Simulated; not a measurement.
**VO across functionals**

```yaml
crystal:
  lattice:
    - [0.00000, 2.12274, 2.12274]
    - [2.12274, 0.00000, 2.12274]
    - [2.12274, 2.12274, 0.00000]
  atoms:
    - { symbol: V, position: [0.00000, 0.00000, 0.00000] }
    - { symbol: O, position: [0.50000, 0.50000, 0.50000] }
```

Atom numbers follow the list: V1, O2.

The cell was built from the rocksalt type and relaxed in the same program, and has space group Fm-3m; it needn't be a known or the stable phase.

Semilocal functionals without U often leave such compounds metallic or with too small a gap, and the real magnetic order may differ.

The magnetic state is the one reached from the start moments; no search over orders was made, so it needn't be the ground state.

One fixed cell is solved with several functionals by PAW (frozen-core files), scalar-relativistically. A positive pressure means that the functional wants a larger cell.

The PAW files were made with PBE; their cores are remade for each functional.

Sampling and basis: a Γ-centred 13×13×13 k mesh, Fermi–Dirac smearing of 0.03 eV, cutoff 420 eV, spin-polarised from start moments V1 1.5 μB.

Cutoffs: PBE 420 eV, LDA 420 eV, PBEsol 420 eV, r²SCAN 500 eV.

| setting | P (GPa) | spin moment on V1 (μB) | lowest spin-up level at Γ above −25 eV, from the valence-band top or, without a gap, the Fermi level (eV) |
| --- | --- | --- | --- |
| PBE | ? | 1.35 | -22.25 |
| LDA | -25.59 | 0.50 | -22.02 |
| PBEsol | -13.45 | 1.08 | -22.20 |
| r²SCAN | 13.76 | 2.08 | ? |

(1) Give the missing entry: row "PBE", column "P (GPa)".

(2) Fill in "lowest spin-up level at Γ above −25 eV, from the valence-band top or, without a gap, the Fermi level (eV)" for the row "r²SCAN".

Answers

(1) -0.03.

(2) -23.27.

Run times: 4 timed runs behind this (inputs of 2 atoms) took 7.5 to 25 s of wall time each, on one thread (processor not recorded). The program was a development build.
